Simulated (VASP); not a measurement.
## C: single point with LDA

Crystal: C.

```xyz
16
Lattice="0.0000 3.6852 3.6852 3.6852 0.0000 3.6852 3.6852 3.6852 0.0000" Properties=species:S:1:pos:R:3 pbc="T T T"
C     0.1311   -0.0867    0.1004
C     1.0735    0.8676    0.9200
C     2.1061    1.9245   -0.0191
C     2.7079    2.8619    1.0251
C     2.0230    0.0896    1.8927
C     2.8928    0.8860    2.8542
C     3.6395    1.9937    1.8248
C     4.6672    2.8709    2.7995
C     0.1211    1.9141    1.6995
C     0.9677    2.6635    2.8286
C     1.7172    3.6927    1.9707
C     2.9582    4.6116    2.7860
C     2.0467    1.9097    3.8228
C     2.8903    2.7326    4.6523
C     3.7326    3.7397    3.6108
C     4.5258    4.8246    4.6149
```

The cell was built by a generator and needn't be a form met in nature.

* Program: VASP 6.6.1
* Task: single point
* Functional: LDA
* Potentials or basis: VASP PAW LDA potentials, release 64 (C)
* Cutoff: 520 eV
* k mesh: 3 × 3 × 3
* Occupations: fermi-dirac, width 0.24 eV
* Spin: no spin polarisation

```json
{
  "Pressure": "-38.3 GPa",
  "Largest force": "7.750 eV/Å",
  "Band gap on the k mesh": "2.04 eV, direct"
}
```

Forces on the atoms (eV/Å):
```
C   -1.461  2.636 -1.143
C    0.836  2.507 -0.503
C   -5.477 -1.443  0.409
C    1.701 -0.624 -1.243
C   -2.594 -2.255  0.266
C    0.141  2.436 -0.158
C    2.563 -1.872  3.152
C    2.087 -1.330 -1.506
C    2.254 -5.084  5.397
C    1.291  3.389 -0.364
C    3.456  2.136 -2.233
C   -5.233  2.326 -2.507
C   -5.137 -3.701 -3.332
C   -0.353  4.906 -1.123
C    2.687  0.221  3.558
C    3.240 -4.248  1.329
```

Stress tensor (GPa, compression positive):
```
-39.40   1.46   3.86
  1.46 -38.06  -2.95
  3.86  -2.95 -37.38
```

Levels at points of the mesh, in eV from the valence-band top:
```csv
k point,band 29,band 30,band 31,band 32,band 33,band 34,band 35,band 36
"(0.00, 0.00, 0.00)",-2.47,-1.51,-0.88,0.00,2.04,2.45,2.60,2.95
```

It took 2.6 min on 1 thread of AMD EPYC 7R43 64-Core Processor (Zen 3), on a shared host, peak memory 0.16 GiB.

Caveat: the k mesh is coarse (spacing up to 0.49 Å⁻¹), so the values aren't converged; the pressure on the cell as given is tens of GPa; an odd mesh through Γ misses points on the zone boundary, where band edges often lie; forces of over 1 eV/Å show positions far from the minimum, so gaps and moduli don't describe the material at rest.
